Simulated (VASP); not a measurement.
# Tl: convergence, RPA pressure from two volumes

Tl, Im-3m (no. 229), 1 atom in the cell. PBE, RPA total energies; PAW potentials Tl_d_GW (PBE set). VASP 6.6.1.

Wanted: pressure from correlation alone within 0.3 GPa.

Long-wave limit: left out; k mesh of the exchange step: 8 × 8 × 8; Volumes (share of the given one): 0.97, 1.03.

## k mesh of the correlation step

| k mesh of the correlation step | Pressure from correlation alone (GPa) |
|---|---|
| 2x2x2 | -5.41 |
| 3x3x3 | -5.20 |
| 4x4x4 | -5.89 |
| 6x6x6 (reference) | -5.81 |

Chosen: 4x4x4, the loosest value from which every tighter one stays within the tolerance.

## The input

INCAR.step1:
```
SYSTEM = Tl
ISMEAR = 0 ; SIGMA = 0.1
EDIFF = 1E-8 ; PREC = Accurate
LASPH = .TRUE. ; LREAL = .FALSE.
LCHARG = .FALSE. ; ENCUT = 250
GGA = PE ; LWAVE = .TRUE.
ALGO = Normal ; KPAR = 4
```

INCAR.step2, as INCAR.step1 but for:
```
- LWAVE = .TRUE.
- ALGO = Normal
+ ALGO = Eigenval
+ NELM = 1
+ LWAVE = .FALSE.
+ PRECFOCK = Fast
+ LHFCALC = .TRUE.
+ AEXX = 1.0
+ ALDAC = 0.0
+ AGGAC = 0.0
```

INCAR.step3:
```
SYSTEM = Tl
ISMEAR = 0 ; SIGMA = 0.1
EDIFF = 1E-8 ; PREC = Accurate
LASPH = .TRUE. ; LREAL = .FALSE.
LCHARG = .FALSE. ; ENCUT = 250
GGA = PE ; ALGO = ACFDT
NOMEGA = 16 ; LWAVE = .FALSE.
PRECFOCK = Fast
```

KPOINTS.step1:
```
k-points
0
Gamma
  8 8 8
```

KPOINTS.step3:
```
Automatic mesh
0
Gamma
  4 4 4
  0 0 0
```

POSCAR.step1:
```
Tl
1.0
   -1.9362362956      1.9362362956      1.9362362956
    1.9362362956     -1.9362362956      1.9362362956
    1.9362362956      1.9362362956     -1.9362362956
Tl
1
Direct
    0.0000000000      0.0000000000      0.0000000000
```

POSCAR.step4:
```
Tl
1.0
   -1.9753627219      1.9753627219      1.9753627219
    1.9753627219     -1.9753627219      1.9753627219
    1.9753627219      1.9753627219     -1.9753627219
Tl
1
Direct
    0.0000000000      0.0000000000      0.0000000000
```

Commands (each step's output is kept before the next begins):
```
cat potpaw_PBE.64/Tl_d_GW/POTCAR > POTCAR
cp INCAR.step1 INCAR
cp KPOINTS.step1 KPOINTS
cp POSCAR.step1 POSCAR
mpirun -np 4 vasp_std > vasp.out
cp INCAR.step2 INCAR
mpirun -np 4 vasp_std > vasp.out
rm WAVECAR CHG
cp INCAR.step3 INCAR
cp KPOINTS.step3 KPOINTS
mpirun -np 4 vasp_std > vasp.out
rm WAVECAR CHG
cp INCAR.step1 INCAR
cp KPOINTS.step1 KPOINTS
cp POSCAR.step4 POSCAR
mpirun -np 4 vasp_std > vasp.out
cp INCAR.step2 INCAR
mpirun -np 4 vasp_std > vasp.out
rm WAVECAR CHG
cp INCAR.step3 INCAR
cp KPOINTS.step3 KPOINTS
mpirun -np 4 vasp_std > vasp.out
```

The chosen input took VASP 6.6.1 425 s on 4 cores (AMD EPYC 7R43 (Zen 3)), a shared host.
